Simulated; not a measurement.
**How far is this B7Se from the hull?**

The calculation used an electronic-structure code, DFT PBE, scalar-relativistic, plane waves, PAW. Settings: cutoff 420 eV, Γ-centred meshes spaced at most about 0.3 Å⁻¹, and about 0.25 Å⁻¹ or finer for metals (2π included), Gaussian smearing. No spin polarisation.

The zero of energy is the elements' standard structures at the same level; no fitted shifts are applied.

These are static total energies at zero pressure. No dispersion correction is applied, so the spacing and binding between layers, chains or molecules are poorly described (BSe2 P2_1/c). The reference form of Se is held partly by dispersion forces, which this level lacks.

The competitors are the elements and 2 reference phases of this chemical system (from databases or known types: BSe, BSe2), relaxed at the same level; other known phases may be missing.

The candidate was reached from: Si7Ge type (P-43m).

Space group P-43m (No. 215). a = 4.198 Å, b = 4.198 Å, c = 4.198 Å, α = 90.00°, β = 90.00°, γ = 90.00°
```
atom  site  symmetry       x       y       z
   B    4e       .3m  0.3010  0.3010  0.3010
   B    3c     -42.m  0.0000  0.5000  0.5000
  Se    1a      -43m  0.0000  0.0000  0.0000
```

Question: Into what would it decompose?

Answer: Its formation energy is 0.613 eV/atom. The lowest competing mixture at this composition is this:

```tsv
phase	space group	source	share of atoms	ΔE_f (eV/atom)
B	-	element	0.8125	0.000
BSe2	P2_1/c (No. 14)	Materials Project	0.1875	-0.144
```

The mixture lies at -0.027 eV/atom, and the candidate lies 0.64 eV/atom above it. The candidate matches no cell in the subsets of the Crystallography Open Database and the Materials Project at hand. The margin is far too high for a likely synthesis. It holds B–B bonds in all directions (shortest 1.73 Å).
